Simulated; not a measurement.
Input and steps of a relaxation of cell and atoms on In2O3 in the borrowed K2Ga3 type (No. 139) (a plane-wave code, r2SCAN+rVV10). The starting cell comes from a relaxation with PBEsol.

```yaml
crystal:
  lattice:
    - [-2.4583931461, 2.4583931461, 8.1347647282]
    - [2.4583931461, -2.4583931461, 8.1347647282]
    - [2.4583931461, 2.4583931461, -8.1347647282]
  atoms:
    - { symbol: In, position: [0.421761935, 0.421761935, 0.0] }
    - { symbol: In, position: [0.75, 0.25, 0.5] }
    - { symbol: In, position: [0.578238065, 0.578238065, 0.0] }
    - { symbol: In, position: [0.25, 0.75, 0.5] }
    - { symbol: O, position: [0.3623270305, 0.0, 0.3623270305] }
    - { symbol: O, position: [0.2991903019, 0.2991903019, 0.0] }
    - { symbol: O, position: [0.0, 0.3623270305, 0.3623270305] }
    - { symbol: O, position: [0.6376729695, 0.0, 0.6376729695] }
    - { symbol: O, position: [0.7008096981, 0.7008096981, 0.0] }
    - { symbol: O, position: [0.0, 0.6376729695, 0.6376729695] }
kpoints:
  mp_grid: { grid: [6, 6, 6] }
hamiltonian:
  xc: r2scan
  dispersion: rvv10
scf:
  occupations: { method: fermi_dirac, width: 0.03 }
relax:
  f_tol: 0.01
  cell: {}
  max_steps: 120
```

The trajectory has 5 recorded frames, each with positions in Å and forces in eV/Å. The last, and any step after a large change of cell, is solved on a basis re-selected at its cell; pressure is positive in compression.

Step 1: energy 0.0 meV/atom from step 1, largest force component 0.196 eV/Å, pressure -0.36 GPa
```xyz
10
Lattice="-2.4584 2.4584 8.1348 2.4584 -2.4584 8.1348 2.4584 2.4584 -8.1348" Properties=species:S:1:pos:R:3:forces:R:3 pbc="T T T"
In    0.0000    0.0000    6.8619    0.0000    0.0000   -0.0094
In    0.0000    2.4584    4.0674    0.0000    0.0000    0.0000
In    0.0000    0.0000    9.4077    0.0000    0.0000    0.0094
In    2.4584    0.0000    4.0674    0.0000    0.0000    0.0000
O     0.0000    1.7815    0.0000    0.0000   -0.1958    0.0000
O     0.0000    0.0000    4.8677    0.0000    0.0000    0.1480
O     1.7815    0.0000    0.0000   -0.1958    0.0000    0.0000
O     0.0000    3.1353    0.0000    0.0000    0.1958    0.0000
O     0.0000    0.0000   11.4018    0.0000    0.0000   -0.1480
O     3.1353    0.0000    0.0000    0.1958    0.0000    0.0000
```

Step 2: energy -0.9 meV/atom from step 1, largest force component 0.232 eV/Å, pressure +0.19 GPa
```xyz
10
Lattice="-2.4595 2.4595 8.0263 2.4595 -2.4595 8.0263 2.4595 2.4595 -8.0263" Properties=species:S:1:pos:R:3:forces:R:3 pbc="T T T"
In    0.0000    0.0000    6.7701    0.0000    0.0000   -0.2320
In    0.0000    2.4595    4.0132    0.0000    0.0000    0.0000
In    0.0000    0.0000    9.2826    0.0000    0.0000    0.2320
In    2.4595    0.0000    4.0132    0.0000    0.0000    0.0000
O     0.0000    1.7812    0.0000    0.0000   -0.1452    0.0000
O     0.0000    0.0000    4.7847    0.0000    0.0000    0.0370
O     1.7812    0.0000    0.0000   -0.1452    0.0000    0.0000
O     0.0000    3.1378    0.0000    0.0000    0.1452    0.0000
O     0.0000    0.0000   11.2680    0.0000    0.0000   -0.0370
O     3.1378    0.0000    0.0000    0.1452    0.0000    0.0000
```

Step 3: energy -1.2 meV/atom from step 1, largest force component 0.064 eV/Å, pressure +0.06 GPa
```xyz
10
Lattice="-2.4653 2.4653 7.9656 2.4653 -2.4653 7.9656 2.4653 2.4653 -7.9656" Properties=species:S:1:pos:R:3:forces:R:3 pbc="T T T"
In    0.0000    0.0000    6.7031    0.0000    0.0000    0.0640
In    0.0000    2.4653    3.9828    0.0000    0.0000    0.0000
In    0.0000    0.0000    9.2281    0.0000    0.0000   -0.0640
In    2.4653    0.0000    3.9828    0.0000    0.0000    0.0000
O     0.0000    1.7850    0.0000    0.0000    0.0017    0.0000
O     0.0000    0.0000    4.7225    0.0000    0.0000   -0.0345
O     1.7850    0.0000    0.0000    0.0017    0.0000    0.0000
O     0.0000    3.1456    0.0000    0.0000   -0.0017    0.0000
O     0.0000    0.0000   11.2087    0.0000    0.0000    0.0345
O     3.1456    0.0000    0.0000   -0.0017    0.0000    0.0000
```

Step 4: energy -1.2 meV/atom from step 1, largest force component 0.007 eV/Å, pressure -0.03 GPa
```xyz
10
Lattice="-2.4671 2.4671 7.9675 2.4671 -2.4671 7.9675 2.4671 2.4671 -7.9675" Properties=species:S:1:pos:R:3:forces:R:3 pbc="T T T"
In    0.0000    0.0000    6.7061    0.0000    0.0000   -0.0074
In    0.0000    2.4671    3.9838    0.0000    0.0000    0.0000
In    0.0000    0.0000    9.2290    0.0000    0.0000    0.0074
In    2.4671    0.0000    3.9838    0.0000    0.0000    0.0000
O     0.0000    1.7868    0.0000    0.0000    0.0070    0.0000
O     0.0000    0.0000    4.7236    0.0000    0.0000    0.0014
O     1.7868    0.0000    0.0000    0.0070    0.0000    0.0000
O     0.0000    3.1475    0.0000    0.0000   -0.0070    0.0000
O     0.0000    0.0000   11.2115    0.0000    0.0000   -0.0014
O     3.1475    0.0000    0.0000   -0.0070    0.0000    0.0000
```

Step 5: energy -1.2 meV/atom from step 1, largest force component 0.007 eV/Å, pressure -0.03 GPa
```xyz
10
Lattice="-2.4671 2.4671 7.9675 2.4671 -2.4671 7.9675 2.4671 2.4671 -7.9675" Properties=species:S:1:pos:R:3:forces:R:3 pbc="T T T"
In    0.0000    0.0000    6.7061    0.0000    0.0000   -0.0073
In    0.0000    2.4671    3.9838    0.0000    0.0000    0.0000
In    0.0000    0.0000    9.2290    0.0000    0.0000    0.0073
In    2.4671    0.0000    3.9838    0.0000    0.0000    0.0000
O     0.0000    1.7868    0.0000    0.0000    0.0065    0.0000
O     0.0000    0.0000    4.7236    0.0000    0.0000    0.0014
O     1.7868    0.0000    0.0000    0.0065    0.0000    0.0000
O     0.0000    3.1475    0.0000    0.0000   -0.0065    0.0000
O     0.0000    0.0000   11.2115    0.0000    0.0000   -0.0014
O     3.1475    0.0000    0.0000   -0.0065    0.0000    0.0000
```

In 4 steps the volume changed by -1.4 %; between the first SCF and the last, each on a basis chosen for its cell, the energy fell by 1.2 meV an atom. Final cell: it is tetragonal, I4/mmm (No. 139); a = 4.934 Å, c = 15.935 Å in the conventional setting, 19.40 Å³ an atom. Around In lie 1 O at 1.98 Å and 1 In at 2.52 Å; around In lie 4 O at 2.58 Å; around O lie 1 O at 1.36 Å; around O lie 5 In at 1.98–2.58 Å.

Run as `dft run input.yaml --threads 4 --pin off --max-ram 4608MiB --backend cpu --events-out ev --progress --plain --runs-dir out`. Wall time 32 s on 4 threads of AMD EPYC 9R45 96-Core Processor (Zen 5), on a shared host, load about 0.4 per core; peak host memory 1.5 GiB.

Spin-unpolarised throughout. Whether this structure exists isn't addressed.

Overlapping bands make a metal at that level, for which these meshes are coarse; small forces, stresses and energy differences are uncertain. A small overlap in a semilocal functional can be an artefact that a hybrid or GW lifts.
